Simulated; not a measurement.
All numbers below come from an electronic-structure code, DFT PBE, scalar-relativistic, plane waves, PAW. All cells share a 420 eV cutoff and Γ-centred k meshes spaced at most about 0.3 Å⁻¹ (about 0.25 or finer for metals, 2π included). No spin polarisation.

Temperature and zero-point effects are left out.

Two relaxed structures of ScIn3As2:

A.

Space group P6/mmm (No. 191). a = 5.764 Å, b = 5.764 Å, c = 5.179 Å, α = 90.00°, β = 90.00°, γ = 120.00°
| atom | site | symmetry | x | y | z |
| --- | --- | --- | --- | --- | --- |
| Sc | 1b | 6/mmm | 0.0000 | 0.0000 | 0.5000 |
| In | 3f | mmm | 0.5000 | 0.0000 | 0.0000 |
| As | 2d | -6m2 | 0.3333 | 0.6667 | 0.5000 |

B.

Space group P4/mmm (No. 123). a = 5.685 Å, b = 5.685 Å, c = 8.082 Å, α = 90.00°, β = 90.00°, γ = 90.00°
```csv
atom,site,symmetry,x,y,z
Sc,1a,4/mmm,0.0000,0.0000,0.0000
In,2f,mmm.,0.0000,0.5000,0.0000
In,1d,4/mmm,0.5000,0.5000,0.5000
As,2h,4mm,0.5000,0.5000,0.1818
```

Question: Which would you expect to be lower, and how large is the difference?

Answer: A is lower, by 0.37 eV/atom. A has space group P6/mmm (No. 191), 24.8 Å³/atom and no gap on its mesh; B has space group P4/mmm (No. 123), 43.5 Å³/atom and no gap. Counting As atoms around In and Sc (those within 1.25 times the shortest such distance or 1.15 times the sum of covalent radii; the shortest distance is added where it is long for a bond; a slash parts the counts of unlike sites), A has Sc 6, In 4 and B has Sc 8 from 4.3 Å, In 2/4 from 3.2 Å. The denser one is the lower, and pressure would at first widen the difference. Even the lower one lies +0.14 eV/atom against the reference forms of the elements (uncorrected), so neither is stable at this level. In A, around Sc lie 6 As at 3.33 Å; In has 4 In at 2.88 Å and 4 As at 3.08 Å; As is surrounded by 6 In at 3.08 Å, 3 As at 3.33 Å and 3 Sc at 3.33 Å. In B, around Sc lie 4 In at 2.84 Å; around In on a site of symmetry mmm lie 2 Sc at 2.84 Å and 4 As at 3.20 Å; As is surrounded by 1 In at 2.57 Å, 1 As at 2.94 Å and 4 In at 3.20 Å; 1 more site not described. Both come from invented guesses. The lowest form computed isn't among them: it has space group P6mm (No. 183), 25.0 Å³/atom and lies 15 meV/atom below the best shown.

Cells relaxed within their symmetry can be saddle points. Some types were kept out of the candidates beforehand, so the set may lack a known form.
